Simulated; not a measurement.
MgI2 (2H monolayer) was relaxed with 5 functionals, cell and atoms free, the symmetry of the start kept (meshes: PBE 12×12×1, r2SCAN 6×6×1, PBEsol 6×6×1, LDA 6×6×1, HSE06 6×6×1). The structure was generated, not taken from experiment, and needn't be the ground state; spin polarisation is off.

The PBE result:
```cif
data_structure
_symmetry_space_group_name_H-M 'P 1'
_symmetry_Int_Tables_number 1
_cell_length_a 4.0994
_cell_length_b 4.0994
_cell_length_c 30.9077
_cell_angle_alpha 90.000
_cell_angle_beta 90.000
_cell_angle_gamma 120.000
_cell_volume 449.81
loop_
_atom_site_label
_atom_site_type_symbol
_atom_site_fract_x
_atom_site_fract_y
_atom_site_fract_z
_atom_site_occupancy
Mg1 Mg 0.33333 0.66667 0.29119 1
I1 I 0.66667 0.33333 0.35100 1
I2 I 0.66667 0.33333 0.23138 1
```
Two periodic directions, a and b.

The sheet's in-plane cell has a = 4.099 Å, b = 4.099 Å (γ = 120.0°), and its outermost atoms lie 3.70 Å apart along the normal. Around Mg lie 6 I at 3.00 Å; around I lie 3 Mg at 3.00 Å.

(1) What lattice does r2SCAN give?

(2) What lattice does LDA give?

(3) Held at the r2SCAN cell, what mean stress do LDA and PBE find, and does its sign point to their own minimum?

Answers

(1) a = 4.086 Å; the area differs by -0.6 % from PBE's. Around Mg lie 6 I at 2.99 Å; around I lie 3 Mg at 2.99 Å.

(2) a = 3.979 Å; the area differs by -5.8 % from PBE's. Mg has 6 I at 2.93 Å; I has 3 Mg at 2.93 Å.

(3) Yes. LDA -1.49 N/m, and its relaxed area is -5.2 % from r2SCAN's; PBE +0.23 N/m, and its relaxed area is +0.7 % from r2SCAN's. Compression counts positive, so a positive stress asks for a larger cell.

Run times: 7 timed runs behind this (inputs of 3 atoms) took 9.7 s to 2.9 min of wall time each (median 33 s), on 2 threads of AMD EPYC 7R13 (Zen 3), plus one NVIDIA H100 GPU for 5 of the runs. Of these: LDA single point, 9.7 s on 2 threads; HSE06 relaxation, 2.9 min on one NVIDIA H100 GPU, with 2 threads. This isn't a like-for-like benchmark. The hosts were shared, so the times are rough. The program was a development build.
